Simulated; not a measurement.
Structure: MoSi2P4 (MoSi2N4-type monolayer), at its r2SCAN minimum. In-plane lattice: a = 3.465 Å, b = 3.465 Å, γ = 120.0°; thickness between the outer nuclei 9.29 Å. Around Mo lie 6 P at 2.45 Å; around P lie 1 Si at 2.23 Å and 3 Mo at 2.45 Å; around Si lie 4 P at 2.23–2.24 Å; around P lie 3 Si at 2.24 Å.

```
Mo P Si
1.0
     3.46454    0.00000    0.00000
    -1.73227    3.00038    0.00000
     0.00000    0.00000   41.62137
Mo P Si
1 4 2
Direct
  0.00000 0.00000 0.31234
  0.33333 0.66667 0.34634
  0.33333 0.66667 0.27834
  0.66667 0.33333 0.42397
  0.66667 0.33333 0.20070
  0.33333 0.66667 0.39989
  0.33333 0.66667 0.22479
```
Periodic in the plane only; c spans the vacuum.

4 runs of a plane-wave code on this cell differ in the functional (and in the settings that go with it). Levels are in eV from each run's valence top; v1 is the last filled band, c1 the first empty one.

Run A, mean stress 0.0 N/m (compression positive):
```tsv
point	v2	v1	c1	c2
Γ	-1.16	-0.26	2.72	2.72
M	-1.00	-0.95	1.55	1.63
K	-1.83	0.00	0.74	1.75
```

Run B, mean stress -2.3 N/m (compression positive):
```tsv
point	v2	v1	c1	c2
Γ	-1.33	-0.42	3.86	3.86
M	-1.21	-1.12	2.51	2.61
K	-2.11	0.00	1.55	2.78
```

Run C, mean stress +1.5 N/m (compression positive):
```tsv
point	v2	v1	c1	c2
Γ	-1.05	-0.23	2.60	2.60
M	-0.95	-0.82	1.34	1.42
K	-1.72	0.00	0.67	1.56
```

Run D, mean stress -2.1 N/m (compression positive):
```tsv
point	v2	v1	c1	c2
Γ	-1.29	-0.37	3.21	3.21
M	-1.16	-1.06	1.86	1.96
K	-2.04	0.00	0.96	2.14
```

**Question.** Match the runs to PBE, r2SCAN, HSE06, PBE0.

**Answer.** A is r2SCAN, B is PBE0, C is PBE, D is HSE06. In order of the gap: PBE 0.67, r2SCAN 0.74, HSE06 0.96, PBE0 1.55 eV. The stress vanishes for r2SCAN, which relaxed the cell.

All values are calculated for a non-magnetic cell, which may be hypothetical.

The runs are scalar-relativistic, without spin-orbit coupling.

The program warns that its thresholds are loose for a hybrid's stress.

The meshes of the hybrids are coarse, so their gaps aren't converged to the digits shown.

Wall times with 7 atoms in the input: PBE band structure, 5.1 s; r2SCAN single point, 8.1 s; PBE relaxation, 19 s; r2SCAN relaxation, 28 s; PBE0 single point, 94 s; HSE06 single point, 97 s. They ran on 4 threads of AMD EPYC 9R45 (Zen 5). Launch command: `dft run input.yaml --threads 4 --pin off --max-ram 5529MiB --backend cpu --events-out ev --progress --plain --runs-dir out`. The times give a sense of scale, and aren't a controlled comparison. The hosts were shared, and the program was a development build.
